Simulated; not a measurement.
Method: DFT PBE, scalar-relativistic, plane waves, PAW. Cutoff 420 eV, Γ-centred meshes of about 0.25 Å⁻¹ or finer for metals and 0.3 Å⁻¹ for insulators (2π included), Gaussian smearing. Collinear spin where magnetic atoms keep a moment.

Relaxed structures of CrC₂, with energies over the first row. Coordination counts C atoms around Cr (those within 1.25 times the shortest such distance or 1.15 times the sum of covalent radii).

```csv
#,form,sites,V (Å³/atom),coordination,ΔE (meV/atom),moments
1,P-3m1,"Cr 2d; C 2c, 2d",9.2,Cr 6,0,ferromagnetic moments up to 0.5 μB
2,P6_3/mmc,"Cr 4f; C 2b, 2d, 4f",7.6,Cr 4,242,no moments
```

A further structure, relaxed alike (ferromagnetic moments up to 0.5 μB):

```cif
data_structure
_symmetry_space_group_name_H-M 'P6_3/mmc'
_symmetry_Int_Tables_number 194
_cell_length_a 2.5763
_cell_length_b 2.5763
_cell_length_c 7.5149
_cell_angle_alpha 90.000
_cell_angle_beta 90.000
_cell_angle_gamma 120.000
_cell_volume 43.20
loop_
_atom_site_label
_atom_site_type_symbol
_atom_site_symmetry_multiplicity
_atom_site_Wyckoff_symbol
_atom_site_fract_x
_atom_site_fract_y
_atom_site_fract_z
_atom_site_occupancy
Cr1 Cr 2 c 0.33333 0.66667 0.25000 1
C1 C 4 f 0.66667 0.33333 0.46797 1
```

Task: Place it among the others.

Result: It falls between rows 1 and 2, 100 meV/atom above row 1, with space group P6_3/mmc (No. 194) and 7.2 Å³/atom. Counting C atoms around Cr, this cell has Cr 8 and row 1 has Cr 6. This cell and row 1 both hold C–C nets. Around Cr lie 8 C at 2.12–2.21 Å and 6 Cr at 2.58 Å; around C lie 3 C at 1.56 Å and 4 Cr at 2.12–2.21 Å.

Even the lowest cell shown lies +0.47 eV/atom against the elements' standard structures at this level. No dispersion correction is applied, so the spacing and binding between layers, chains or molecules are poorly described (P-3m1), and this can change margins and order among such cells. The magnetic state reached may not be the lowest. Trial moments fell under 0.15 μB along the way in P6_3/mmc; another start might hold them. Row 1 has imaginary phonons (to 114i cm⁻¹), so it is a saddle point at this level. Other cells relaxed within their symmetry can be saddle points. Some candidate types were left out of the draw beforehand, so a known form may be missing.

Wall times, where recorded: PBE cell relaxation (4 runs, 6 to 12 atoms), 41 s to 2.5 min each on one thread; PBE phonon run, 7.9 min on 3 threads. They ran on Intel Xeon Platinum 8488C (Sapphire Rapids). Launch command of the longest: `dft run input.yaml --threads 3 --pin off --max-ram 7680MiB --backend cpu --events-out ev --progress --plain --runs-dir out`. This isn't a like-for-like benchmark. The hosts were shared, and the program was a development build.
